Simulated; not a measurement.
# Two states of Eu$_{4}$HfGa$_{3}$

```yaml
crystal:
  lattice:
    - [5.79872, -0.00032, 0.02088]
    - [0.59360, 6.17913, 0.00291]
    - [1.25774, 2.31189, 5.91983]
  atoms:
    - { symbol: Eu, position: [0.24940, 0.17840, 0.02902] }
    - { symbol: Eu, position: [0.73900, 0.84798, 0.92098] }
    - { symbol: Eu, position: [0.67603, 0.35431, 0.33457] }
    - { symbol: Eu, position: [0.33566, 0.67051, 0.65488] }
    - { symbol: Ga, position: [0.10375, 0.23850, 0.53841] }
    - { symbol: Ga, position: [0.84726, 0.74637, 0.41346] }
    - { symbol: Hf, position: [0.22240, 0.62854, 0.15675] }
    - { symbol: Ga, position: [0.79734, 0.44585, 0.74309] }
```

Single point with PBE. Cutoff 420 eV, PAW datasets, 3×3×3 (shifted by 0, 0, 0.5 steps) k mesh, fermi-dirac filling (width 0.1 eV).

State A: Eu1 up, Eu2 up, Eu3 up, Eu4 up (collinear spin). State B: Eu1 up, Eu2 down, Eu3 down, Eu4 up (collinear spin).

Q: Compare the two self-consistent states.

A: State A is lower by 2.5 meV an atom at zero smearing. So small a gap isn't resolved on this mesh where a state is a metal.

| state | free energy (meV/atom) | largest moment in a small sphere (μB) | net moment (μB/cell) | gap on mesh (eV) | pressure (GPa) | largest force (eV/Å) |
| --- | --- | --- | --- | --- | --- | --- |
| A | 0.0 | 6.81 | 28.96 | metal | 4.4 | 3.16 |
| B | 2.0 | 6.77 | 0.03 | metal | 4.4 | 3.17 |

Origin: a cell with a point defect, so it need not be a known compound. Caveats: the k mesh is coarse if the cell is a metal; atoms or cell far from equilibrium; f shells without a U or exact exchange are poorly placed.

Timing: of two timed runs behind this (inputs of 8 atoms), the shorter took 3.8 min of wall time and the longer 4 min, on one thread (processor not recorded). The program was a development build.
